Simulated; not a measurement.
Molecular dynamics on a 2×2×3 supercell (24 atoms) of SiC (rocksalt), relaxed with r2SCAN. Forces come from PBEsol in a PAW code: constant energy and volume (NVE), velocities drawn at 800 K, steps of 1 fs. Computed, non-magnetic; the trajectory is short and the cell small, so nothing here is a converged average. The structure comes from a prototype and may be hypothetical.

```yaml
crystal:
  lattice:
    - [0.0, 4.0277375898, 4.0277375898]
    - [4.0277375898, 0.0, 4.0277375898]
    - [6.0416063847, 6.0416063847, 0.0]
  atoms:
    - { symbol: Si, position: [0.0, 0.0, 0.0] }
    - { symbol: C, position: [0.25, 0.25, 0.1666666667] }
    - { symbol: Si, position: [0.0, 0.0, 0.3333333333] }
    - { symbol: C, position: [0.25, 0.25, 0.5] }
    - { symbol: Si, position: [0.0, 0.0, 0.6666666667] }
    - { symbol: C, position: [0.25, 0.25, 0.8333333333] }
    - { symbol: Si, position: [0.0, 0.5, 0.0] }
    - { symbol: C, position: [0.25, 0.75, 0.1666666667] }
    - { symbol: Si, position: [0.0, 0.5, 0.3333333333] }
    - { symbol: C, position: [0.25, 0.75, 0.5] }
    - { symbol: Si, position: [0.0, 0.5, 0.6666666667] }
    - { symbol: C, position: [0.25, 0.75, 0.8333333333] }
    - { symbol: Si, position: [0.5, 0.0, 0.0] }
    - { symbol: C, position: [0.75, 0.25, 0.1666666667] }
    - { symbol: Si, position: [0.5, 0.0, 0.3333333333] }
    - { symbol: C, position: [0.75, 0.25, 0.5] }
    - { symbol: Si, position: [0.5, 0.0, 0.6666666667] }
    - { symbol: C, position: [0.75, 0.25, 0.8333333333] }
    - { symbol: Si, position: [0.5, 0.5, 0.0] }
    - { symbol: C, position: [0.75, 0.75, 0.1666666667] }
    - { symbol: Si, position: [0.5, 0.5, 0.3333333333] }
    - { symbol: C, position: [0.75, 0.75, 0.5] }
    - { symbol: Si, position: [0.5, 0.5, 0.6666666667] }
    - { symbol: C, position: [0.75, 0.75, 0.8333333333] }
kpoints:
  mp_grid: { grid: [4, 4, 2] }
hamiltonian:
  xc: pbesol
scf:
  occupations: { method: fermi_dirac, width: 0.069 }
md:
  ensemble: nve
  temperature: 800
  timestep: 1.0
  n_steps: 20
  initial_velocities: maxwell_boltzmann
  seed: 3648
```

Command: `dft run input.yaml --threads 4 --pin off --max-ram 3686MiB --backend cpu --events-out ev --progress --plain --runs-dir out`. It took 2.2 min on 4 threads of Arm Neoverse N1, on a shared host, load about 0.9 per core; peak host memory 0.8 GiB.

```csv
step,t (fs),T (K),free energy F from step 0 (meV/atom),kinetic energy (meV/atom),largest force (eV/Å)
0,0,800,0.0,99.1,0.00
1,1,793,0.9,98.2,0.30
2,2,771,3.7,95.4,0.60
3,3,735,8.1,91.1,0.90
4,4,688,13.9,85.2,1.19
5,5,632,20.9,78.3,1.47
6,6,570,28.6,70.6,1.73
7,7,505,36.7,62.5,1.97
8,8,440,44.7,54.5,2.16
9,9,379,52.3,47.0,2.32
10,10,325,59.0,40.3,2.43
11,11,281,64.5,34.8,2.49
12,12,247,68.7,30.6,2.49
13,13,225,71.5,27.9,2.44
14,14,214,72.7,26.6,2.42
15,15,215,72.7,26.6,2.40
16,16,224,71.5,27.8,2.35
17,17,240,69.5,29.8,2.31
18,18,261,66.9,32.4,2.27
19,19,284,64.0,35.2,2.19
20,20,307,61.2,38.0,2.10
```

The temperature starts at 800 K, is lowest at step 14 (214 K, 14 fs) and ends at 307 K. The atoms start on their lattice sites with kinetic energy alone, so much of it first passes into potential energy. The conserved energy stays within 0.21 meV an atom. By the last step the atoms have moved 0.11 Å in the root mean square, the drift of the whole cell taken out, 0.21 Å at most.

Positions (Å) and forces (eV/Å) at step 20:
```
Si   0.059  -0.004   0.143    -0.855   0.225  -1.695
C    2.013   2.025   1.978     0.342  -0.570   0.807
Si   2.098   2.034   0.051    -1.072  -0.627  -0.534
C    4.003   3.966   2.058     0.141   0.355  -0.316
Si   4.013   4.003  -0.102    -0.825   0.391   0.587
C    6.063   6.000   2.084    -0.403   0.431  -0.472
Si   2.022  -0.055   2.079     0.716   1.112  -0.298
C    3.862   1.907   4.131     1.499   0.774  -1.006
Si   4.136   1.992   1.964    -1.281  -0.712   1.005
C    5.914   3.941   4.014     0.963   0.511  -0.288
Si   5.944   4.010   2.039     0.727   0.083   0.225
C    7.930   5.995   3.981     0.514  -0.382   0.871
Si   0.018   2.018   2.025     0.580   0.449   0.161
C    1.956   4.063   4.024     0.731  -0.060   0.728
Si   2.129   4.049   1.885    -1.500  -0.353   1.165
C    4.002   6.035   4.001     0.514   0.107   0.069
Si   4.074   6.099   1.912    -0.699  -0.961   0.451
C    5.905   8.087   4.093     1.110   0.307  -0.820
Si   2.041   2.159   4.033    -1.224  -1.487  -0.831
C    4.115   3.983   6.038    -1.072   0.682   0.124
Si   3.971   3.984   4.075     0.300  -0.007  -0.291
C    6.058   6.077   6.013     0.121  -0.851   0.318
Si   5.998   6.107   4.025     0.192  -0.383   0.095
C    8.004   7.996   6.008     0.480   0.967  -0.054
```
